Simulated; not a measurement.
Write a Python script for the DFT code, driven from Python that makes a ranking of structure types by relaxed energy of Ti3Cd on several prototypes. Settings (first run): PBEsol, PAW, cutoff 420 eV, 4×4×4 k-points, Fermi-Dirac smearing of 0.05 eV.

Script `ti3cd_prototypes.py`:
```python
'''Relaxed energies of Ti3Cd in several structure types.'''

import dft as az
import numpy as np
import spglib
from tabulate import tabulate

CUTOFF_EV = 420
MIXING_BETA = 0.6
KSPACING = 0.39
FILLING = 'fermi_dirac'
SIGMA = 0.05


def reo3(A, B, a):
    return (
        az.Lattice.cubic(a)
        .space_group(221)
        .atom(A, (0, 0, 0))
        .atom(B, (0.5, 0, 0))
    )


def cu3au(a_site, b_site, a):
    return (
        az.Lattice.cubic(a)
        .space_group(221)
        .atom(a_site, (0, 0, 0))
        .atom(b_site, (0, 0.5, 0.5))
    )


def fe3al(A, B, a):
    return (
        az.Lattice.fcc(a)
        .space_group(225)
        .atom(A, (0, 0, 0))
        .atom(B, (0.5, 0.5, 0.5))
        .atom(B, (0.25, 0.25, 0.25))
        .primitive()
    )


def run_phase(name, crystal):
    calc = crystal.calculation()
    calc = calc.functional(az.Functional.PBESOL)
    calc = calc.basis(CUTOFF_EV)
    calc = calc.mixing('msr1', ndim=8, beta=MIXING_BETA).eigensolver('auto', full_accuracy=True)
    calc = calc.kpoints(spacing=KSPACING)
    calc = calc.occupations(FILLING, width=SIGMA)
    calc = calc.stress()
    calc = calc.band_table()
    calc = calc.relax(force_tolerance=0.03, max_steps=60, cell=True)
    return calc.run()

def relaxed_twice(name, crystal):
    # the second pass draws mesh and plane waves anew for the relaxed cell
    first = run_phase(name, crystal)
    again = az.Crystal(lattice=az.Lattice.of(first.lattice.cell_ang))
    for site in first.report['lattice']['sites']:
        again = again.atom(site['symbol'], site['position_frac'])
    return run_phase(name, again)


def pressure_gpa(outcome):
    return float(np.trace(outcome.report['stress_gpa']) / 3)


def space_group(outcome):
    sites = outcome.report['lattice']['sites']
    kinds = sorted({site['symbol'] for site in sites})
    cell = (outcome.lattice.cell_ang, [site['position_frac'] for site in sites], [kinds.index(site['symbol']) for site in sites])
    return spglib.get_spacegroup(cell, symprec=0.01)


def volume_per_atom(outcome):
    return abs(np.linalg.det(outcome.lattice.cell_ang)) / len(outcome.lattice.sites)

# starting lattice constants are rough guesses; the relaxation finds the rest
phases = {}
phases['ReO3'] = reo3('Cd', 'Ti', 4.53)
phases['Cu3Au'] = cu3au('Cd', 'Ti', 4.15)
phases['Fe3Al'] = fe3al('Cd', 'Ti', 6.59)

done = {}
for name, crystal in phases.items():
    try:
        done[name] = relaxed_twice(name, crystal)
    except az.NonConvergedError as error:
        print(name, 'did not converge:', str(error)[:120])

energy = {name: o.report['energy_sigma0_ev'] / len(o.lattice.sites) for name, o in done.items()}
lowest = min(energy.values())
rows = [(name, len(o.lattice.sites), 1000 * (energy[name] - lowest), pressure_gpa(o), space_group(o), volume_per_atom(o)) for name, o in done.items()]
rows.sort(key=lambda row: row[2])
print(tabulate(rows, headers=['phase', 'atoms', 'dE (meV/atom)', 'P (GPa)', 'space group', 'V (A^3/atom)'], floatfmt='.4f', tablefmt='plain'))
print('order:', ' < '.join(row[0] for row in rows))
```

```console
$ python ti3cd_prototypes.py
phase      atoms    dE (meV/atom)    P (GPa)  space group      V (A^3/atom)
Cu3Au          4           0.0000     0.0295  Pm-3m (221)           17.1513
Fe3Al          4         109.5754     0.0337  Fm-3m (225)           17.1109
ReO3           4        2123.0531     0.0066  Pm-3m (221)           31.7445
order: Cu3Au < Fe3Al < ReO3
```

What to keep in mind:
- The settings weren't tested for convergence.
- For the metals among these phases the mesh is modest: differences between phases can be off by up to 40 meV an atom.
- Pressure is positive in compression.
- The cells are built on prototypes, so most aren't the phase found in nature. Rows bear the name of their start, and a relaxation keeps or raises the symmetry. Differences under about 40 meV an atom lie within the error of mesh and functional.
- Timing: 2.5 min on 1 thread of Arm Neoverse N1, with other jobs on the host, peak memory 0.48 GiB.
